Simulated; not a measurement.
The calculation used DFT PBE, scalar-relativistic, plane waves, PAW. All cells share a 420 eV cutoff and Γ-centred k meshes spaced at most about 0.3 Å⁻¹ (about 0.25 or finer for metals, 2π included). No spin polarisation.

Temperature and zero-point effects are left out.

Question: Order these relaxed structures of Ca2Sn2N by energy, lowest first, with the energy over the lowest of them.
A.

```cif
data_structure
_symmetry_space_group_name_H-M 'P-3m1'
_symmetry_Int_Tables_number 164
_cell_length_a 3.6675
_cell_length_b 3.6675
_cell_length_c 10.2128
_cell_angle_alpha 90.000
_cell_angle_beta 90.000
_cell_angle_gamma 120.000
_cell_volume 118.96
loop_
_atom_site_label
_atom_site_type_symbol
_atom_site_symmetry_multiplicity
_atom_site_Wyckoff_symbol
_atom_site_fract_x
_atom_site_fract_y
_atom_site_fract_z
_atom_site_occupancy
Ca1 Ca 2 d 0.66667 0.33333 0.87918 1
Sn1 Sn 2 d 0.66667 0.33333 0.39603 1
N1 N 1 a 0.00000 0.00000 0.00000 1
```

B.

```cif
data_structure
_symmetry_space_group_name_H-M 'P4/mmm'
_symmetry_Int_Tables_number 123
_cell_length_a 4.8206
_cell_length_b 4.8206
_cell_length_c 4.8492
_cell_angle_alpha 90.000
_cell_angle_beta 90.000
_cell_angle_gamma 90.000
_cell_volume 112.69
loop_
_atom_site_label
_atom_site_type_symbol
_atom_site_symmetry_multiplicity
_atom_site_Wyckoff_symbol
_atom_site_fract_x
_atom_site_fract_y
_atom_site_fract_z
_atom_site_occupancy
Ca1 Ca 2 f 0.00000 0.50000 0.00000 1
Sn1 Sn 1 b 0.00000 0.00000 0.50000 1
Sn2 Sn 1 d 0.50000 0.50000 0.50000 1
N1 N 1 a 0.00000 0.00000 0.00000 1
```

C.

```cif
data_structure
_symmetry_space_group_name_H-M 'R-3m:H'
_symmetry_Int_Tables_number 166
_cell_length_a 3.6286
_cell_length_b 3.6286
_cell_length_c 31.2150
_cell_angle_alpha 90.000
_cell_angle_beta 90.000
_cell_angle_gamma 120.000
_cell_volume 355.93
loop_
_atom_site_label
_atom_site_type_symbol
_atom_site_symmetry_multiplicity
_atom_site_Wyckoff_symbol
_atom_site_fract_x
_atom_site_fract_y
_atom_site_fract_z
_atom_site_occupancy
Ca1 Ca 6 c 0.66667 0.33333 0.03994 1
Sn1 Sn 6 c 0.66667 0.33333 0.20253 1
N1 N 3 a 0.00000 0.00000 0.00000 1
```

Answer: A (0 meV/atom), C (13 meV/atom), B (49 meV/atom). Forms: A P-3m1; C R-3m; B P4/mmm. Counting Ca or Sn atoms around N (for each partner element, those within 1.25 times its shortest distance or 1.15 times the sum of covalent radii, where it is the nearest in units of that sum or under 1.3; a plus sign parts groups by distance over the sum of covalent radii): A has N 6; C has N 6; B has N 4+2. All come from invented guesses. The lowest form computed isn't among them: it has space group P6_3/mmc (No. 194), 23.9 Å³/atom and lies 9 meV/atom below the best shown.

The k mesh leaves some 4 meV/atom of noise in the energy of each metallic cell. A magnetic state wasn't ruled out in cells without spin, among them P-3m1, R-3m, P4/mmm. Cells relaxed within their symmetry can be saddle points. Some types were kept out of the candidates beforehand, so the set may lack a known form.
